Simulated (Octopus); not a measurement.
# TiTe (Pm-3m) in Octopus: further runs

One crystal, TiTe, is run at these levels: PBE; tasks: single point.

Everything below comes from runs of Octopus 16.4. Logs are shortened: lines on timing, memory, paths and dates and some standing lists are left out, and cuts for length are marked.

## 1. The cell of the first run

The structure is cubic, space group Pm-3m (No. 221). Conventional cell: a = 3.631 Å, b = 3.631 Å, c = 3.631 Å, α = 90.00°, β = 90.00°, γ = 90.00°. Around Ti (site symmetry m-3m) lie 8 Te at 3.14 Å. Te (site symmetry m-3m) has 8 Ti at 3.14 Å as nearest neighbours.

The cell comes from a database or a generator and needn't be the stable form of this composition.

## 2. Single point, PBE, 23.94 Å³/atom (strain along z of 0)

Contents of inp:

```
CalculationMode = gs
UnitsOutput = eV_Angstrom
PeriodicDimensions = 3
ExperimentalFeatures = yes
PseudopotentialSet = sg15
%LatticeParameters
 1*angstrom | 1*angstrom | 1*angstrom
%
%LatticeVectors
 3.63109312 | 0 | 0
 0 | 3.63109312 | 0
 0 | 0 | 3.63109312
%
%ReducedCoordinates
 "Ti" | 0 | 0 | 0
 "Te" | 0.5 | 0.5 | 0.5
%
%Spacing
 0.13448493*angstrom | 0.13448493*angstrom | 0.13448493*angstrom
%
DerivativesOrder = 8
%KPointsGrid
 5 | 5 | 5
%
KPointsUseSymmetries = yes
XCFunctional = gga_x_pbe + gga_c_pbe
SmearingFunction = fermi_dirac
Smearing = 0.05*eV
ExtraStates = 8
Eigensolver = rmmdiis
ConvRelDens = 1e-6
MaximumIter = 120
SCFCalculateStress = yes
```

Potentials or basis: sg15 (PBE).

Started as:

```sh
$ OMP_NUM_THREADS=1 octopus > out.log
```

out.log:

```text
Running octopus

Version                : 16.4
Optional libraries     :

************************** Calculation Mode **************************
Input: [CalculationMode = gs]
**********************************************************************

Input: [SpinComponents = unpolarized]

******************************* Space ********************************
Octopus will run in 3 dimension(s).
Octopus will treat the system as periodic in 3 dimension(s).
**********************************************************************

Input: [AllElectronType = no]
Input: [PseudopotentialSet = sg15]
Reading Coordinates from ReducedCoordinates block

****************************** Species *******************************
  Species 'Ti'
    type             : pseudopotential
    file             : 'Ti_ONCV_PBE-1.2.upf'
    file format      : UPF2
    valence charge   : 12.0
    atomic number    :  22
    form on file     : kleinman-bylander
    lmax             : 2
    llocal           : -1
    projectors per l : 2
    total projectors : 6
    application form : kleinman-bylander
    orbitals         :  0
    bound orbitals   :  0

  Species 'Te'
    type             : pseudopotential
    file             : 'Te_ONCV_PBE-1.2.upf'
    file format      : UPF2
    valence charge   : 16.0
    atomic number    :  52
    form on file     : kleinman-bylander
    lmax             : 2
    llocal           : -1
    projectors per l : 2
    total projectors : 6
    application form : kleinman-bylander
    orbitals         :  0
    bound orbitals   :  0

**********************************************************************

***************************** Symmetries *****************************
Space group No.  221
International: Pm-3m
Schoenflies: Oh^1
Info: The system has    48 symmorphic symmetries that can be used.
  Index                Rotation matrix                      Fractional translations
    1 :     1   0   0     0   1   0     0   0   1      0.000000    0.000000    0.000000
    2 :    -1   0   0     0  -1   0     0   0  -1      0.000000    0.000000    0.000000
    3 :     0   1   0    -1   0   0     0   0   1      0.000000    0.000000    0.000000
    4 :     0  -1   0     1   0   0     0   0  -1      0.000000    0.000000    0.000000
    5 :    -1   0   0     0  -1   0     0   0   1      0.000000    0.000000    0.000000
    6 :     1   0   0     0   1   0     0   0  -1      0.000000    0.000000    0.000000
[... 40 lines left out ...]
   47 :     1   0   0     0   0   1     0  -1   0      0.000000    0.000000    0.000000
   48 :    -1   0   0     0   0  -1     0   1   0      0.000000    0.000000    0.000000
Info: The system also has     0 nonsymmorphic symmetries (not used for electrons).
**********************************************************************

Input: [CurvMethod = curv_affine]
Input: [DerivativesStencil = stencil_star]

****************************** Lattice *******************************
  Lattice Vectors [A]
    3.631093    0.000000    0.000000
    0.000000    3.631093    0.000000
    0.000000    0.000000    3.631093
  Cell volume =            47.8754 [A^3]
  Reciprocal-Lattice Vectors [A^-1]
    1.730384    0.000000    0.000000
    0.000000    1.730384    0.000000
    0.000000    0.000000    1.730384
  Cell angles [degree]
    alpha =   90.000
    beta  =   90.000
    gamma =   90.000
**********************************************************************

Checking if the generated full k-point grid is symmetric

    10 k-points generated from parameters :
 ---------------------------------------------------
    n =    5    5    5

    s1  =  0.50  0.50  0.50

   index |      weight  |             coordinates              |
       1 |     0.008000 |    0.000000    0.000000    0.000000  |
       2 |     0.048000 |    0.200000    0.000000    0.000000  |
       3 |     0.096000 |    0.200000    0.200000    0.000000  |
       4 |     0.064000 |    0.200000    0.200000    0.200000  |
       5 |     0.048000 |    0.400000    0.000000    0.000000  |
       6 |     0.192000 |    0.400000    0.200000    0.000000  |
       7 |     0.192000 |    0.400000    0.200000    0.200000  |
       8 |     0.096000 |    0.400000    0.400000    0.000000  |
       9 |     0.192000 |    0.400000    0.400000    0.200000  |
      10 |     0.064000 |    0.400000    0.400000    0.400000  |

Input: [SmearingFunction = fermi_dirac]
Input: [SymmetrizeDensity = yes]

******************************* States *******************************
Total electronic charge  =       28.000
Number of states         =       22
States block-size        =        4
[... 53 lines left out ...]
    non-local part =  1.6 A
    orbitals       =  0.0 A

Input: [RelativisticCorrection = non_relativistic]
Input: [DFTULevel = dft_u_none]
Input: [MagneticConstrain = 0]

Info: Generating external potential
      done.
Input: [InteractionTiming = timing_exact]
Info: Octopus initialization completed.
Info: Starting calculation mode.
Info: Allocating ground state wave-functions
Info: Blocks of states
      Block       1 contains       4 states:       1 -       4
      Block       2 contains       4 states:       5 -       8
      Block       3 contains       4 states:       9 -      12
      Block       4 contains       4 states:      13 -      16
      Block       5 contains       4 states:      17 -      20
      Block       6 contains       2 states:      21 -      22
Info: Ground-state allocation done.
Info: Could not find 'restart/gs' directory for restart.
Info: No restart information will be read.

** Warning:
**   Unable to read wavefunctions.
**   Starting from scratch!

**************************** Eigensolver *****************************
Input: [Eigensolver = rmmdiis]
Input: [Preconditioner = pre_filter]
Input: [PreconditionerFilterFactor = 0.6000]
Input: [SubspaceDiagonalization = standard]
Info: The rmmdiis eigensolver requires     30.8 MiB of additional
      memory.  This amount can be reduced by decreasing the value
      of the variable StatesBlockSize (currently set to 4).
**********************************************************************

Input: [MixField = potential] (what to mix during SCF cycles)
Input: [MixingScheme = broyden]
Info: Mixing uses    4 steps and restarts after   20 steps.
Input: [LCAOStart = lcao_states]
Input: [LCAOScaleFactor = 1.000]
Input: [LCAOMaximumOrbitalRadius = 10.58 A]

** Warning:
**   The are no atomic orbitals available, cannot do LCAO.

Info: Unnormalized total charge =     27.851563
Info: Renormalized total charge =     28.000000
Info: Setting up Hamiltonian.
Orthogonalizing wavefunctions.
Info: Ground-state restart information will be written to 'restart/gs'.
Info: SCF using complex wavefunctions.
Info: Starting SCF iteration.

** Warning:
**   Symmetrization discrepancy ratio (scalar) =  1.85843E-01

*********************** SCF CYCLE ITER #    1 ************************
 etot  =  8.17664922E+03 abs_ev   =  3.91E+04 rel_ev   =  3.63E+00
 ediff =        3.00E+02 abs_dens =  3.10E+01 rel_dens =  1.11E+00
Matrix vector products: 2420
Converged eigenvectors: 0

#  State  KPoint  Eigenvalue [eV]  Occupation    Error
      1       1      -10.712014    2.000000   ( 7.7E-01)
      1       2      -10.487471    2.000000   ( 7.5E-01)
      1       3      -10.038786    2.000000   ( 7.4E-01)
      1       4       -9.685706    2.000000   ( 7.5E-01)
      1       5       -9.101877    2.000000   ( 7.5E-01)
      1       6       -8.560159    2.000000   ( 7.6E-01)
      1       7       -8.521481    2.000000   ( 7.5E-01)
      1       8       -7.596567    2.000000   ( 7.5E-01)
[... 23 lines left out ...]
     22       4     1272.800594    0.000000   ( 3.7E+01)
     22       6     1273.913972    0.000000   ( 3.7E+01)
     22       5     1293.772033    0.000000   ( 3.6E+01)
     22       7     1303.119186    0.000000   ( 3.6E+01)
     22       2     1312.628848    0.000000   ( 3.7E+01)
     22       3     1327.990341    0.000000   ( 3.6E+01)
     22       9     1337.333176    0.000000   ( 3.6E+01)
     22       8     1348.438968    0.000000   ( 3.6E+01)

Density of states:

-----------------------%----------------------------------------------
----------------------%%----------------------------------------------
---------------------%%%----------------------------------------------
---------------------%%%----------------------------------------------
---------------------%%%----------------------------------------------
---------------------%%%----------------------------------------------
---------------------%%%%---------------------------------------------
---------------------%%%%---------------------------------------------
%--------------------%%%%---------------------------------------------
%-------------------%%%%%---%%-----------------------------------%----
                       ^

Fermi energy =   438.772605 eV

**********************************************************************

** Warning:
**   Symmetrization discrepancy ratio (scalar) =  1.55278E-01

*********************** SCF CYCLE ITER #    2 ************************
 etot  =  3.66158291E+03 abs_ev   =  4.50E+03 rel_ev   =  7.15E-01
 ediff =        1.66E+02 abs_dens =  3.92E+00 rel_dens =  1.40E-01
Matrix vector products: 2420
Converged eigenvectors: 0
[... 219 lines left out ...]
Fermi energy =     7.726146 eV

**********************************************************************

Info: restarting mixing.

*********************** SCF CYCLE ITER #   21 ************************
 etot  = -3.96976903E+03 abs_ev   =  1.66E+01 rel_ev   =  3.11E-02
 ediff =        2.31E+00 abs_dens =  3.08E+00 rel_dens =  1.10E-01
Matrix vector products: 2420
Converged eigenvectors: 0
[... 231 lines left out ...]
Fermi energy =     6.960597 eV

**********************************************************************

Info: restarting mixing.

*********************** SCF CYCLE ITER #   41 ************************
 etot  = -3.94847383E+03 abs_ev   =  3.58E-04 rel_ev   =  6.61E-07
 ediff =        1.06E-06 abs_dens =  1.30E-05 rel_dens =  4.65E-07
Matrix vector products: 2420
Converged eigenvectors: 0
[... 7 lines left out ...]
*********************** SCF CYCLE ITER #   42 ************************
 etot  = -3.94847353E+03 abs_ev   =  1.97E-04 rel_ev   =  3.63E-07
 ediff =        1.08E-05 abs_dens =  2.15E-05 rel_dens =  7.69E-07
Matrix vector products: 2420
Converged eigenvectors: 9

#  State  KPoint  Eigenvalue [eV]  Occupation    Error
      1       1      -50.757624    2.000000   ( 4.1E-08)
      1       2      -50.756861    2.000000   ( 1.4E-07)
      1       3      -50.756105    2.000000   ( 3.2E-07)
      1       5      -50.755625    2.000000   ( 2.8E-07)
      1       4      -50.755353    2.000000   ( 1.7E-06)
      1       6      -50.754881    2.000000   ( 1.8E-07)
      1       7      -50.754138    2.000000   ( 3.2E-07)
      1       8      -50.753678    2.000000   ( 3.8E-06)
[... 23 lines left out ...]
     22       4       14.969752    0.000000   ( 1.8E-01)
     21       8       15.018661    0.000000   ( 2.6E-03)
     22       3       15.242323    0.000000   ( 1.3E-02)
     22       7       15.542987    0.000000   ( 1.9E-02)
     22       8       16.215521    0.000000   ( 2.6E-02)
     22       9       16.280190    0.000000   ( 5.5E-01)
     22       2       16.627515    0.000000   ( 1.2E-02)
     22       1       19.754282    0.000000   ( 1.9E-02)

Density of states:

--------------------%-------------------------------------------------
--------------------%-------------------------------------------------
--------------------%-------------------------------------------------
--------------------%-------------------------------------------------
--------------------%--%----------------------------------------------
--------------------%--%----------------------------------------------
--------------------%--%---------------------------------%------------
--------------------%--%---------------------------------%%-----------
%-------------------%--%----------------------------%---%%%%--%-%-----
%-------------------%--%---------------------%%----%%%%%%%%%%-%%%%%---
                                                        ^

Fermi energy =     6.960602 eV

**********************************************************************

Info: SCF converged in   42 iterations

** Warning:
**   Some of the states are not fully converged!

Info: Number of matrix-vector products:     101640
Info: Finished writing information to 'restart/gs'.

Octopus emitted 45 warnings.
```

It took 4.2 min on 1 thread of Arm Neoverse V1, shared host; peak memory 0.27 GiB.

What came out:

```
Free energy            : -3948.4883 eV
Pressure               : -10.9 GPa
Band gap on the k mesh : none (metal or under the smearing width)
```

## 3. Single point, PBE, 23.22 Å³/atom (strain along z of -0.03)

inp: that of step 2 with these lines changed.

```diff
@@ -11,3 +11,3 @@
  0 | 3.63109312 | 0
- 0 | 0 | 3.63109312
+ 0 | 0 | 3.52216033
 %
@@ -18,3 +18,3 @@
 %Spacing
- 0.13448493*angstrom | 0.13448493*angstrom | 0.13448493*angstrom
+ 0.13448493*angstrom | 0.13448493*angstrom | 0.13045038*angstrom
 %
@@ -33 +33,6 @@
 SCFCalculateStress = yes
+%Output
+ density | cube
+ elf | cube
+ potential | cube
+%
```

Potentials or basis: sg15 (PBE).

Started as:

```sh
$ OMP_NUM_THREADS=1 octopus > out.log
```

It took 7.6 min on 1 thread of Arm Neoverse V1, shared host; peak memory 0.42 GiB.

The run converged. Its results:

```
Free energy            : -3948.5665 eV
Pressure               : -9.5 GPa
Band gap on the k mesh : none (metal or under the smearing width)
```

## 4. Single point, PBE, 24.66 Å³/atom (strain along z of 0.03)

inp: that of step 3 with these lines changed.

```diff
@@ -11,3 +11,3 @@
  0 | 3.63109312 | 0
- 0 | 0 | 3.52216033
+ 0 | 0 | 3.74002591
 %
@@ -18,3 +18,3 @@
 %Spacing
- 0.13448493*angstrom | 0.13448493*angstrom | 0.13045038*angstrom
+ 0.13448493*angstrom | 0.13448493*angstrom | 0.13851948*angstrom
 %
```

Started as:

```sh
$ OMP_NUM_THREADS=1 octopus > out.log
```

Run time: 6.8 min. Hardware: 1 thread of Arm Neoverse V1, shared host; peak memory 0.42 GiB.

Results (log left out):

```
Free energy            : -3948.3769 eV
Pressure               : -11.9 GPa
Band gap on the k mesh : none (metal or under the smearing width)
```

## 5. Single point, PBE, 23.58 Å³/atom (strain along z of -0.015)

inp: that of step 4 with these lines changed.

```diff
@@ -11,3 +11,3 @@
  0 | 3.63109312 | 0
- 0 | 0 | 3.74002591
+ 0 | 0 | 3.57662672
 %
@@ -18,3 +18,3 @@
 %Spacing
- 0.13448493*angstrom | 0.13448493*angstrom | 0.13851948*angstrom
+ 0.13448493*angstrom | 0.13448493*angstrom | 0.13246766*angstrom
 %
@@ -33,6 +33 @@
 SCFCalculateStress = yes
-%Output
- density | cube
- elf | cube
- potential | cube
-%
```

Started as:

```sh
$ OMP_NUM_THREADS=1 octopus > out.log
```

It took 8 min on 1 thread of Arm Neoverse V1, shared host; peak memory 0.42 GiB.

It converged, with:

```
Free energy            : -3948.5317 eV
Pressure               : -10.3 GPa
Band gap on the k mesh : none (metal or under the smearing width)
```

## 6. Single point, PBE, 24.30 Å³/atom (strain along z of 0.015)

inp: that of step 5 with these lines changed.

```diff
@@ -11,3 +11,3 @@
  0 | 3.63109312 | 0
- 0 | 0 | 3.57662672
+ 0 | 0 | 3.68555952
 %
@@ -18,3 +18,3 @@
 %Spacing
- 0.13448493*angstrom | 0.13448493*angstrom | 0.13246766*angstrom
+ 0.13448493*angstrom | 0.13448493*angstrom | 0.13650220*angstrom
 %
```

Potentials or basis: sg15 (PBE).

Started as:

```sh
$ OMP_NUM_THREADS=1 octopus > out.log
```

It took 7.2 min on 1 thread of Arm Neoverse V1, shared host; peak memory 0.42 GiB.

It converged, with:

```yaml
Free_energy: -3948.4360 eV
Pressure: -11.5 GPa
Band_gap_on_the_k_mesh: none (metal or under the smearing width)
```
